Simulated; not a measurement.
Input

```yaml
crystal:
  lattice:
    - [0.0, 2.0970515564, 2.0970515564]
    - [2.0970515564, 0.0, 2.0970515564]
    - [2.0970515564, 2.0970515564, 0.0]
  atoms:
    - { symbol: As, position: [0.0, 0.0, 0.0] }
hamiltonian:
  xc: pbesol
  pseudopotentials:
    kind: paw
    paw:
      As: "pseudopotentials/As.paw"
basis:
  ecutwfc: 420
  fft_grid_basis: typed
kpoints:
  mp_grid: { grid: [15, 15, 15], shift: [0, 0, 0] }
magnetization:
  spin_polarized: false
scf:
  occupations: { method: fermi_dirac, width: 0.1 }
  lower_state_search: "off"
output:
  stress: true
```

Output

```
Warning: the record states the generating functional pbe (its physics header spells it `PBE`), which answers neither for hamiltonian.xc's functional nor for the pbesol family's — results may be inconsistent (PPs are generated against a specific XC)
Engine: dft, x86_64-unknown-linux-gnu
Pseudopotentials: kind: paw
Pseudopotential: As, paw, valence charge 15, recommended cutoff 420 eV (normal) 
Functional definition: PBEsol
  exchange = pbesol_x
  correlation = pbesol_c
Crystal: 1 atoms, lattice volume = 18.444 Å³
Basis set: ecut = 420 eV, 339 PW (Γ)
Bands: 12, of which v1, the nominal top of the filled ones, is band 8 counted from 1 (7 counted from 0)
Symmetry: 48 space group operations
Space group: Fm-3m (ITA 225), of the structure as read, at distance tolerance 2.6e-5 Å
k-points: 120 of 3375
Non-local potential: As, projectors of the file, l = 0: 2, l = 1: 2, l = 2: 3, l = 3: 1
PAW form: soft (Blöchl's): semilocal exchange-correlation on the pseudo side does not see the compensation charge
PAW frozen core: As, regenerated for the run's functional, and the local potential with it (the file was generated under x = pbe(κ = 0.804, μ = 0.2195149727645171), c = pbe(β = 0.06672455060314922))
PAW one-centre angular grid: As, 590 points (default); XC on 64 Gauss nodes
Initial density: superposition of atomic densities (neutral atoms: chi_scale 0, normalization atom), corrected by the library's trained network
Initial wavefunctions: pseudopotential atomic-orbital guess
Functional: x = pbesol(κ = 0.804, μ = 0.12345679012345678), c = pbesol(β = 0.046)
SCF iter   1: F=—  HF=-4812.549199 eV  |F-HF|=—  |Δ(HF+E_count)|=         —  Δρ=1.76e-3  dr2=2.67e-4  ethr=1.77e-3  ⟨swp⟩=5.1  Hψ=8495  notcnv=0
SCF iter   2: F=—  HF=-4812.549073 eV  |F-HF|=—  |Δ(HF+E_count)|=   1.27e-4  Δρ=1.09e-3  dr2=1.33e-4  ethr=1.78e-6  ⟨swp⟩=2.0  Hψ=3214  notcnv=0
SCF iter   3: F=—  HF=-4812.549120 eV  |F-HF|=—  |Δ(HF+E_count)|=   4.79e-5  Δρ=3.17e-4  dr2=1.08e-5  ethr=8.86e-7  ⟨swp⟩=1.8  Hψ=1656  notcnv=0
SCF iter   4: F=—  HF=-4812.549125 eV  |F-HF|=—  |Δ(HF+E_count)|=   4.65e-6  Δρ=2.45e-5  dr2=1.11e-7  ethr=7.20e-8  ⟨swp⟩=2.0  Hψ=2291  notcnv=0
iter 5 did not close the SCF: its close was put off for the readings that it lacked (scf_convergence_deferred on its scf_iter line)
SCF iter   5: F=-4812.549125 eV  HF=-4812.549125 eV  |F-HF|=1.79e-9  |Δ(HF+E_count)|=   1.85e-7  Δρ=5.47e-6  dr2=1.60e-9  ethr=7.38e-10  ⟨swp⟩=2.0  Hψ=2296  notcnv=0
SCF iter   6: F=-4812.549125 eV  HF=-4812.549125 eV  |F-HF|=1.09e-11  |Δ(HF+E_count)|=   2.16e-9  Δρ=2.30e-7  dr2=5.79e-12  ethr=1.07e-11  ⟨swp⟩=1.1  Hψ=4228  notcnv=0
SCF 1 converged in 6 iterations: F = -4812.549125 eV  dr2 = 5.79e-12
SCF converged after 6 iterations
Free energy (F): -4812.549125 eV
Harris-Foulkes:  -4812.549125 eV  (|F-HF|=1.09e-11)
Internal energy: -4812.531898 eV  (E = F + TS)
E sigma→0 (E₀):  -4812.540512 eV
Entropy (-TS):   -0.017227 eV (-17.227 meV/atom)
Fermi energy:    13.009384 eV
--- Per-component energies (eV) ---
  E_band       = -199.540840
  E_kinetic    = 102.490273
  E_local      = -1424.341831  (includes V_loc(G=0)·N_el)
  E_nonlocal   = -668.777683
  E_hartree    = 818.836852
  E_xc         = -79.034467
  E_vxc        = -79.599467  (∫ρ·V_xc dr)
  E_paw        = -1791.781850  (= ΣΔE_a)
  E_vpaw       = 233.014056  (= ΣTr[D̂ρ^β])
  E_aug_tail   = 0.000008  (compensation charges beyond the density's cutoff)
  E_ewald      = -1770.889627
  E_core_change = 0.966429  (= ΣΔE_core)
  E_smearing   = -0.017227  (= −TS)
  E_closure    = 0.000000  (closes the sum)
  Σ components = -4812.549125   (vs F -4812.549125, Δ=0.00e0)
--- Stress (GPa, compression-positive) ---
        0.019473       0.000000      -0.000000
        0.000000       0.019473      -0.000000
       -0.000000       0.000000       0.019473
  P = ⅓ Tr σ = 0.0195 GPa (0.195 kbar)
```

Timing: the PBEsol equation of state behind this took 0.56 s on 2 threads (processor not recorded). The program was a development build.
